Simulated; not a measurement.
## N started in the widest void in β-Si3N4, 43 atoms, charge +1 (first site at 0.068, 0.075, 0.448 in fractions of the cell)

All numbers come from an electronic-structure code (PAW, plane waves, no spin–orbit coupling) at the single k point (¼, ¼, ¼) without its symmetry partners. The atoms were relaxed with PBEsol in a fixed cell; other functionals are single points on those atoms unless said otherwise. The valence top and gap of the host come from its small cell on a dense mesh, with the band extrema sought between the mesh points, lined up by the mean potential, PBEsol gap 4.19 eV, HSE06 gap 5.76 eV. The charge correction uses an assumed dielectric constant of 8.

Relaxed structure:

```xyz
43
Lattice="7.6247 0.0000 0.0000 -3.8124 6.6032 0.0000 0.0000 0.0000 8.7313" Properties=species:S:1:pos:R:3 pbc="T T T"
Si   -1.6212    5.0643    0.7259
Si   -1.6249    4.9700    3.6461
Si   -1.5937    5.0290    6.5580
Si    0.2047    2.7063    0.6839
Si    0.2172    2.6295    3.5608
Si    0.2135    2.6447    6.5671
Si    1.3537    5.4641    0.7166
Si    1.3683    5.4535    3.6235
Si    1.3566    5.4568    6.5362
Si    5.3980    1.5514    2.1642
Si    5.4366    1.5499    5.0734
Si    5.4068    1.5313    7.9932
Si    3.5590    3.9324    2.1754
Si    3.5858    3.9597    5.0905
Si    3.5725    3.9309    7.9990
Si    2.4088    1.2052    2.1334
Si    2.5978    1.1348    5.2084
Si    2.4542    1.1448    8.0302
N    -0.0234    4.4134    0.6949
N    -0.0050    4.3933    3.6195
N     0.0113    4.3543    6.5042
N     3.7961    2.2099    2.1914
N     3.8536    2.2424    5.1050
N     3.8120    2.2132    7.9975
N     2.4022    0.1936    0.7446
N     2.1418    0.2796    3.7106
N     2.4668    0.1642    6.5982
N     6.2491    1.9858    0.7119
N     6.2028    2.0738    3.6161
N     6.2752    1.9438    6.5333
N     2.7628    4.4420    0.7199
N     2.7619    4.4241    3.6394
N     2.7558    4.4226    6.5339
N     1.3591    6.4195    2.1817
N     1.3213    6.4232    5.0713
N     1.3805    6.4057    7.9891
N    -2.4710    4.6326    2.1829
N    -2.4365    4.5961    5.1083
N    -2.4562    4.6178    8.0006
N     1.0517    2.2485    2.1096
N     1.0678    2.0796    5.0421
N     1.0427    2.1620    7.9913
N     0.7146    0.6641    4.2880
```

Chemical potentials μ are those of reference phases of the elements at zero temperature by the same functional (the usual solids, diamond for C, grey Sn, and the molecules H2, N2, O2, F2, Cl2, Br2 and S8).

```tsv
functional	E(defect) − E(host) − Σ nμ + q·E_VBM (eV)	monopole (eV)	alignment (eV)	formation energy at E_F = VBM (eV)	moment (μB)	wall time, shared host
PBEsol	4.30	0.33	0.13	4.76	0 (no spin)	8.6 s on NVIDIA GB300 (relaxation)
```

Task: Estimate the formation energy and moment that HSE06 gives on these atoms.

Result: 4.60 eV at E_F = VBM (4.14 eV before the monopole term 0.33 eV and the alignment 0.13 eV), moment 0 (no spin).

HSE06 one-electron levels near the gap (the ten most localised at most), from the host's valence top, not corrected for the charge's images:

| level (eV) | spin | filling | atoms sharing it | element of the atom with most weight |
| --- | --- | --- | --- | --- |
| -0.01 | both | 2.00 | 4.0 | N |
| 4.83 | both | 0.00 | 6.0 | N |
| 5.93 | both | 0.00 | 10.6 | N |

All elements are taken at their own reference at once; growth conditions shift these energies, within the limits that competing phases set.

One k point and a cell of this size can leave errors of several tenths of an eV in such numbers.
